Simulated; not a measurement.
All numbers below come from DFT PBE, scalar-relativistic, plane waves, PAW. Settings: cutoff 420 eV, Γ-centred meshes spaced at most about 0.3 Å⁻¹, and about 0.25 Å⁻¹ or finer for metals (2π included), Gaussian smearing. No spin polarisation.

These are static total energies at zero pressure.

Two forms of Zr3CuO4 were relaxed alike.

A.

```xyz
8
Lattice="2.9517 0.0000 0.0000 0.0000 3.0291 0.0000 0.0000 0.0000 11.2227" Properties=species:S:1:pos:R:3 pbc="T T T"
Zr    0.0000    0.0000    8.2735
Zr    0.0000    0.0000    2.9492
Zr    0.0000    1.5145    0.0000
Cu    1.4758    1.5145    5.6113
O     1.4758    0.0000    1.1949
O     1.4758    1.5145    3.3782
O     1.4758    0.0000   10.0278
O     1.4758    1.5145    7.8445
```

B.

```xyz
8
Lattice="-3.3489 3.3489 3.1978 3.3489 -3.3489 3.1978 3.3489 3.3489 -3.1978" Properties=species:S:1:pos:R:3 pbc="T T T"
Zr    0.0000    3.3489    1.5989
Zr    3.3489    0.0000    1.5989
Zr    0.0000    0.0000    0.0000
Cu    0.0000    0.0000    3.1978
O     2.0618    0.0000    0.0000
O     4.6361    0.0000    0.0000
O     0.0000    2.0618    0.0000
O     0.0000    4.6361    0.0000
```

Question: Which form is favoured at zero pressure, and by what margin per atom?

Answer: A is lower, by 45 meV/atom. A has space group Pmmm (No. 47), 12.5 Å³/atom and no gap on its mesh; B has space group I4/mmm (No. 139), 17.9 Å³/atom and no gap. Counting O atoms around Cu and Zr (those within 1.25 times the shortest such distance or 1.15 times the sum of covalent radii; the shortest distance is added where it is long for a bond; a slash parts the counts of unlike sites), A has Zr 6/8, Cu 2 and B has Zr 4, Cu 16 from 3.6 Å. The denser one is the lower, and pressure would at first widen the difference. Both come from invented guesses. The lowest form computed isn't among them: it has space group P4mm (No. 99), 13.3 Å³/atom and lies 273 meV/atom below the best shown.

In such compounds of Cu a zero gap at this level may well be an artefact, since no Hubbard U is applied. In Pmmm, I4/mmm an odd number of electrons in the primitive cell allows no gap without spin; a larger cell or a magnetic state could open one. A magnetic state wasn't ruled out in cells without spin, among them Pmmm, I4/mmm. Cells relaxed within their symmetry can be saddle points. Some structure types and database cells were kept out of the candidates from the start, so a known form may be missing.
